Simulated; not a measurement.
**Energy ranking of Cd₃Hg₂O₅ structures**

Computed with DFT PBE, scalar-relativistic, plane waves, PAW. All cells share a 420 eV cutoff and Γ-centred k meshes spaced at most about 0.3 Å⁻¹ (about 0.25 or finer for metals, 2π included). No spin polarisation.

Formation energies are uncorrected and refer to the elements' standard structures at the same level (O₂ as a molecule). The references include crystalline Hg.

Temperature and zero-point effects are left out. The comparison covers the computed candidates alone. Spin–orbit coupling, which can matter for Hg, is left out. Kohn–Sham gaps at this level usually fall short of measured ones. The missing spin–orbit coupling can work the other way here.

Invented guesses were relaxed alike, and ends that match in structure were merged. ΔE counts from the first row. Coordination counts O atoms around Cd and Hg (those within 1.25 times the shortest such distance or 1.15 times the sum of covalent radii, 1.27 where that leaves under three; the shortest distance is added where it exceeds 1.18 times the sum of covalent radii). The ends were matched against large subsets of the Crystallography Open Database and the Materials Project, so a missing match doesn't prove that a structure is unreported.

```csv
#,reached from,type and space group,atoms,Å³/atom,coordination,ΔE (meV/atom),gap on mesh (eV),in databases
1,"Cd and Hg ordered on rock salt sites, changed on relaxing",C2/m (No. 12),10,16.3,"Cd 6, Hg 2",0,0.00,no match
2,Cd and Hg ordered on rock salt sites,C2 (No. 5),10,15.2,"Cd 6, Hg 2",37,0.29,no match
3,Cd and Hg ordered on rock salt sites,R-3m (No. 166),10,14.1,"Cd 6, Hg 6 from 2.5 Å",109,0.00,no match
```

The lowest: Space group C2/m (No. 12), monoclinic, a = 6.087 Å, b = 3.516 Å, c = 15.246 Å, β = 90.3°. Cd on a site of symmetry m is surrounded by 6 O at 2.33–2.43 Å; Cd on a site of symmetry 2/m is surrounded by 6 O at 2.34 Å; Hg is surrounded by 2 O at 1.99 Å; O on a site of symmetry 2/m has 6 Cd at 2.42–2.43 Å; O on a site of symmetry m is surrounded by 1 Hg at 1.99 Å and 3 Cd at 2.33 Å; 1 more site not described. Its energy over the elements is −0.76 eV/atom. It lies below the elements, which doesn't yet make it stable against other compounds or structures. An observed structure of this formula, if there is one, may be missing.

```
Cd Hg O
1.0
     3.04346   -1.75781    0.00000
     3.04346    1.75781    0.00000
    -0.08243    0.00000   15.24613
Cd Hg O
3 2 5
Cartesian
  5.0307 0.0000 8.9506
  0.9738 0.0000 6.2955
  3.0435 0.0000 0.0000
  5.0520 0.0000 3.1517
  0.9525 0.0000 12.0944
  3.0022 0.0000 7.6231
  5.0317 0.0000 5.1464
  5.0719 0.0000 1.1588
  0.9326 0.0000 14.0873
  0.9728 0.0000 10.0997
```

The second: Space group C2 (No. 5), monoclinic, a = 5.995 Å, b = 3.464 Å, c = 14.793 Å, β = 98.3°. Cd on a site of symmetry 1 has 6 O at 2.32–2.42 Å; Cd on a site of symmetry 2 has 6 O at 2.40–2.41 Å; around Hg lie 2 O at 2.02–2.03 Å; O on a site of symmetry 1 has 6 Cd at 2.40–2.42 Å; 2 more sites not described. Counting O atoms around Cd and Hg, the first and the second both have Cd 6, Hg 2. Shaken at random and relaxed again, row 1 came back. Cells without such a test can be saddle points. Some types were kept out of the candidates beforehand, so the set may lack a known form.
